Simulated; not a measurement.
Theory: DFT PBE, scalar-relativistic, plane waves, PAW. Cutoff 420 eV, Γ-centred meshes of about 0.25 Å⁻¹ or finer for metals and 0.3 Å⁻¹ for insulators (2π included), Gaussian smearing. No spin polarisation.

All energies are static (0 K, no zero-point motion).

Compare these two cells of Ga₂AsSe₄, each relaxed at this level.

A.

```yaml
crystal:
  lattice:
    - [7.02280, -1.90725, 0.00000]
    - [7.02280, 1.90725, 0.00000]
    - [-2.76992, 0.00000, 5.98775]
  atoms:
    - { symbol: Ga, position: [0.26829, 0.26829, 0.29773] }
    - { symbol: Ga, position: [0.73171, 0.73171, 0.70227] }
    - { symbol: As, position: [0.00000, 0.00000, 0.00000] }
    - { symbol: Se, position: [0.36245, 0.36245, 0.01541] }
    - { symbol: Se, position: [0.87819, 0.87819, 0.54845] }
    - { symbol: Se, position: [0.63755, 0.63755, 0.98459] }
    - { symbol: Se, position: [0.12181, 0.12181, 0.45155] }
```

B.

```yaml
crystal:
  lattice:
    - [1.90478, 1.09972, 13.24221]
    - [-1.90478, 1.09972, 13.24221]
    - [0.00000, -2.19945, 13.24221]
  atoms:
    - { symbol: Ga, position: [0.42235, 0.42235, 0.42235] }
    - { symbol: Ga, position: [0.57765, 0.57765, 0.57765] }
    - { symbol: As, position: [0.00000, 0.00000, 0.00000] }
    - { symbol: Se, position: [0.11960, 0.11960, 0.11960] }
    - { symbol: Se, position: [0.88040, 0.88040, 0.88040] }
    - { symbol: Se, position: [0.70721, 0.70721, 0.70721] }
    - { symbol: Se, position: [0.29279, 0.29279, 0.29279] }
```

Question: Which would you expect to be lower, and how large is the difference?

Answer: B is lower, by 41 meV/atom. A has space group C2/m (No. 12), 22.9 Å³/atom and no gap on its mesh; B has space group R-3m (No. 166), 23.8 Å³/atom and no gap. Counting Se atoms around As and Ga (those within 1.25 times the shortest such distance or 1.15 times the sum of covalent radii; a plus sign parts nearer from farther groups), A has Ga 6, As 6 and B has Ga 3+3, As 6. Both come from trial cells of a structure search, whose lowest cell (P-3m1, 27.7 Å³/atom) lies 88 meV/atom below the lower of the two.

Weakly bound directions are ill-defined at this level, which has no dispersion term (R-3m), and this can change margins and order among such cells. In C2/m, R-3m an odd number of electrons in the primitive cell allows no gap without spin; a larger cell or a magnetic state could open one. Cells relaxed within their symmetry can be saddle points. Some types were kept out of the candidates beforehand, so the set may lack a known form.

Cost: 3 of the runs behind this (PBE cell relaxation; inputs of 7 to 14 atoms) took 58 s to 15 min of wall time each, on 1 to 4 threads of Intel Xeon Platinum 8375C (Ice Lake). Launch command of the longest: `dft run input.yaml --threads 1 --pin off --max-ram 2560MiB --backend cpu --events-out ev --progress --plain --runs-dir out`. The hosts were shared, so the times are rough. The program was a development build.
